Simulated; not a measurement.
Bands of GaP

```
Ga P
1.0
     0.00000    2.58047    2.58047
     2.58047    0.00000    2.58047
     2.58047    2.58047    0.00000
Ga P
1 1
Direct
  0.00000 0.00000 0.00000
  0.50000 0.50000 0.50000
```

Atoms are numbered in the order listed.

The structure comes from a relaxation in the same program, started in the rocksalt type, and has space group Fm-3m. Whether it is a known phase or the ground state wasn't checked.

The calculation used DFT, r2SCAN, all-electron LAPW, scalar-relativistic.

Settings: a Γ-centred 12×12×12 k mesh, Fermi–Dirac smearing of 0.05 eV, basis error target 1 meV/atom, no spin polarisation.

Points in fractions of the reciprocal vectors of this cell: Γ (0, 0, 0), X (0.5, 0, 0.5), U (0.625, 0.25, 0.625), K (0.375, 0.375, 0.75), L (0.5, 0.5, 0.5), W (0.5, 0.25, 0.75). The path joins them by straight lines in the order Γ–X–U–K–Γ–L–W–X; legs that retrace an earlier one aren't tabulated. Energies are in eV from the Fermi level.

List the levels at Γ between -20 and 3.5 eV.

-15.16 (×2), -15.14 (×3), -13.75, -0.02 (×3), 1.95.

List the levels at K between -20 and 3.5 eV.

-15.33, -15.16, -15.15, -15.09, -15.08, -9.69, -6.22, -5.36, -2.05, -0.04.

List the levels at L between -20 and 3.5 eV.

-15.20 (×2), -15.15, -15.09 (×2), -10.89, -8.05, 0.17 (×2), 3.25 (×2).

What is the band gap?

none: bands cross the Fermi level, a metal.

The run behind this (2 atoms in its input) needed 17 s of wall time on one thread (processor not recorded). The program was a development build.
